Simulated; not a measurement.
The calculation used DFT PBE, scalar-relativistic, plane waves, PAW. Settings: cutoff 420 eV, Γ-centred meshes spaced at most about 0.3 Å⁻¹, and about 0.25 Å⁻¹ or finer for metals (2π included), Gaussian smearing. No spin polarisation.

Each guess is relaxed in cell and atoms at zero pressure, on a coarse mesh first where it starts far from rest and then on a converged one. The steps can't lower the symmetry of the start, but it can rise. Energies are static (0 K, no zero-point motion).

Two unrelaxed guesses for ScH₅:

Guess 1.

```
Sc H
1.0
     0.00000    3.03219    3.03219
     3.03219    0.00000    3.03219
     3.03219    3.03219    0.00000
Sc H
1 5
Direct
  0.00000 0.00000 0.00000
  0.25000 0.25000 0.25000
  0.12500 0.62500 0.62500
  0.62500 0.62500 0.62500
  0.62500 0.12500 0.62500
  0.62500 0.62500 0.12500
```

Guess 2.

```
Sc H
1.0
     3.68120    0.00000    0.00000
    -1.84060    3.18801    0.00000
     0.00000    0.00000    4.08113
Sc H
1 5
Direct
  0.00000 0.00000 0.50000
  0.33333 0.66667 0.73886
  0.66667 0.33333 0.73886
  0.66667 0.33333 0.26114
  0.33333 0.66667 0.26114
  0.00000 0.00000 0.00000
```

Question: Do they relax into the same structure? If not, which is lower?

Answer: No. Guess 2 ends lower, by 227 meV/atom. Guess 1: F-43m at 9.3 Å³/atom → F-43m at 5.6 Å³/atom; Guess 2: P6/mmm at 8.0 Å³/atom → P6/mmm at 6.6 Å³/atom. Counting H atoms around Sc (those within 1.25 times the shortest such distance or 1.15 times the sum of covalent radii, 1.27 where that leaves under three), the end of guess 1 has Sc 16 and the end of guess 2 has Sc 14. End of guess 1. Conventional cell: a = 5.108 Å. Sc has 16 H at 2.12–2.21 Å; H on a site of symmetry -43m has 12 H at 2.11 Å and 4 Sc at 2.21 Å; around H on a site of symmetry 3m lie 6 H at 1.77–1.84 Å, 3 H at 2.11 Å and 3 Sc at 2.12 Å. End of guess 2. Conventional cell: a = 3.394 Å, c = 3.988 Å. Sc is surrounded by 14 H at 1.99–2.07 Å; H on a site of symmetry 3m has 1 H at 1.35 Å, 3 H at 1.96 Å, 3 Sc at 2.07 Å and 6 H at 2.36–2.38 Å; H on a site of symmetry 6/mmm has 2 Sc at 1.99 Å and 12 H at 2.36 Å.

Ends held by symmetry can be saddle points. Even the lowest of the cells shown lies +0.06 eV/atom against the elements. With hydrogen, zero-point motion can shift such differences by 10 meV/atom or more. Some types were kept out of the candidates beforehand, so the set may lack a known form.
